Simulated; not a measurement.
**LaB₂Ir₃: reading a single point**

```
La Ir B
1.0
     5.71747    0.07594   -0.02601
    -2.79297    4.78805    0.00187
    -0.01462   -0.00722    3.21499
La Ir B
1 3 2
Direct
  0.96596 0.03893 0.08880
  0.50401 0.98118 0.47227
  0.46855 0.49942 0.50440
  0.01364 0.52182 0.56050
  0.36001 0.67112 0.95034
  0.61586 0.29367 0.04129
```

Method: PBE, with U_eff = 3.0 eV on Ir d (all-electron-ortho-atomic projectors), non-collinear spin; PAW, plane waves to 420 eV, 4×4×6 (shifted by 0, 0.5, 0 steps) mesh, fermi-dirac occupations (width 0.1 eV), atoms fixed.

No atom carries over 0.3 μB, and the net moment is 0.16 μB a cell; the state need not be the lowest.

**Question.** Which atom feels the largest force, and which way?

**Answer.** The largest is on Ir3: 4.48 eV/Å, components (3.82, -2.22, -0.72). It makes 143° with the line to a nearest neighbour, B5 at 1.99 Å, pointing away from it.

**Question.** Is the cell too large or too small?

**Answer.** The pressure is 3.8 GPa (compression positive), so with the atoms held at these fractions the cell would first expand; the forces are large, so a full relaxation may end otherwise. The principal stresses -2.9, 4.9, 9.3 GPa differ, so its shape would change too.

**Question.** What happens at the Fermi level?

**Answer.** It is a metal, with about 2.4 states/eV a cell as the mean within 0.25 eV of the Fermi level, mostly Ir d (50 %) and B p (23 %).

Origin: a strained cell with displaced atoms, so it need not be a known compound. Caveats: the k mesh is coarse if the cell is a metal; atoms or cell far from equilibrium.

Run time: the run behind this (6 atoms in its input) took 3.9 min of wall time on 2 threads (processor not recorded). The program was a development build.
